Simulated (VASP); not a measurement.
Ga2AsP:

```
CELL_PARAMETERS angstrom
0.00000 -2.80045 -2.80045
-2.80045 0.00000 -2.80045
2.80045 2.80045 -5.60090
ATOMIC_POSITIONS crystal
Ga 0.50000 0.50000 0.50000
Ga 0.00000 0.00000 0.00000
As 0.87500 0.87500 0.37500
P 0.37500 0.37500 0.87500
```

The cell comes from a database or a generator and needn't be the stable form of this composition.

| Quantity | Value |
| --- | --- |
| Program | VASP 6.6.1 |
| Task | relaxation of cell and atoms |
| Functional | PBEsol |
| Potentials or basis | VASP PAW PBE potentials, release 64 (Ga_d, As, P) |
| Cutoff | 600 eV |
| k mesh | 3 × 3 × 3 |
| Occupations | gaussian, width 0.02 eV |
| Spin | no spin polarisation |

At the start: pressure -1.3 GPa; volume 21.96 Å³/atom.

Problem. Where does the relaxation end?

Solution. Over 8 steps the energy falls by 12.5 meV/atom and the volume is 21.56 Å³/atom (-1.8 %); space group R3m (No. 160, to 0.05 Å).

Step by step:
```csv
step,energy change (eV),largest force (eV/Å),pressure (GPa),volume (Å³)
1,0.0000,0.6456,-1.27,87.85
2,-0.0410,0.4257,0.60,85.64
3,-0.0410,0.4230,0.65,85.59
4,-0.0496,0.0728,0.04,86.19
5,-0.0496,0.0672,-0.06,86.22
6,-0.0496,0.0696,0.01,86.21
7,-0.0498,0.0225,-0.03,86.23
8,-0.0498,0.0094,-0.07,86.24
```

Final structure:
```yaml
crystal:
  lattice:
    - [0.00000, -2.80573, -2.80573]
    - [-2.80573, 0.00000, -2.80573]
    - [2.71668, 2.71668, -5.52241]
  atoms:
    - { symbol: Ga, position: [0.49790, 0.49790, 0.50630] }
    - { symbol: Ga, position: [0.00284, 0.00284, 0.99149] }
    - { symbol: As, position: [0.87473, 0.87473, 0.37582] }
    - { symbol: P, position: [0.37454, 0.37454, 0.87639] }
```

Caveat: the k mesh is coarse (spacing up to 0.62 Å⁻¹), so the values aren't converged; the PAW data sets were made with another functional, which shifts forces and pressure a little.

Cost: the PBEsol cell relaxation behind this (4 atoms in its input) took 43 s (wall time) on one MPI rank of Intel Xeon 6975P-C (Granite Rapids). The command was `mpirun -np 1 vasp_std > vasp.out`. The host was shared, so the time is rough.
